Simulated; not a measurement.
Computed with DFT PBE, scalar-relativistic, plane waves, PAW. All cells share a 420 eV cutoff and Γ-centred k meshes spaced at most about 0.3 Å⁻¹ (about 0.25 or finer for metals, 2π included). No spin polarisation.

These are static total energies at zero pressure.

Question: Which of these relaxed structures of MgBe₂Te₂O is the lowest in energy?
A.

```cif
data_structure
_symmetry_space_group_name_H-M 'P-4m2'
_symmetry_Int_Tables_number 115
_cell_length_a 3.3309
_cell_length_b 3.3309
_cell_length_c 10.5598
_cell_angle_alpha 90.000
_cell_angle_beta 90.000
_cell_angle_gamma 90.000
_cell_volume 117.16
loop_
_atom_site_label
_atom_site_type_symbol
_atom_site_symmetry_multiplicity
_atom_site_Wyckoff_symbol
_atom_site_fract_x
_atom_site_fract_y
_atom_site_fract_z
_atom_site_occupancy
Mg1 Mg 1 a 0.00000 0.00000 0.00000 1
Be1 Be 2 g 0.50000 0.00000 0.57040 1
Te1 Te 2 g 0.50000 0.00000 0.33983 1
O1 O 1 b 0.50000 0.50000 0.00000 1
```

B.

```cif
data_structure
_symmetry_space_group_name_H-M 'P6/mmm'
_symmetry_Int_Tables_number 191
_cell_length_a 4.8945
_cell_length_b 4.8945
_cell_length_c 5.0299
_cell_angle_alpha 90.000
_cell_angle_beta 90.000
_cell_angle_gamma 120.000
_cell_volume 104.35
loop_
_atom_site_label
_atom_site_type_symbol
_atom_site_symmetry_multiplicity
_atom_site_Wyckoff_symbol
_atom_site_fract_x
_atom_site_fract_y
_atom_site_fract_z
_atom_site_occupancy
Mg1 Mg 1 b 0.00000 0.00000 0.50000 1
Be1 Be 2 d 0.33333 0.66667 0.50000 1
Te1 Te 2 c 0.33333 0.66667 0.00000 1
O1 O 1 a 0.00000 0.00000 0.00000 1
```

Answer: A. The other, B, lies 0.71 eV/atom higher. Forms: A P-4m2; B P6/mmm. Counting O or Te atoms around Be and Mg (for each partner element, those within 1.25 times its shortest distance or 1.15 times the sum of covalent radii, where it is the nearest in units of that sum or under 1.3; the shortest distance is added where it is long for a bond): A has Mg 4, Be 5; B has Mg 2 from 2.5 Å, Be 2. B holds Te–Te nets (shortest 2.83 Å); in A the shortest Te–Te distance is 3.33 Å, near bonding range too. Both come from invented guesses. The lowest form computed isn't among them: it has space group P4mm (No. 99), 22.8 Å³/atom and lies 255 meV/atom below the best shown.

Weakly bound directions are ill-defined at this level, which has no dispersion term (P-4m2), and this can change margins and order among such cells. These runs have no spin–orbit coupling, which can matter for Te. Cells relaxed within their symmetry can be saddle points. Some candidate types were left out of the draw beforehand, so a known form may be missing.
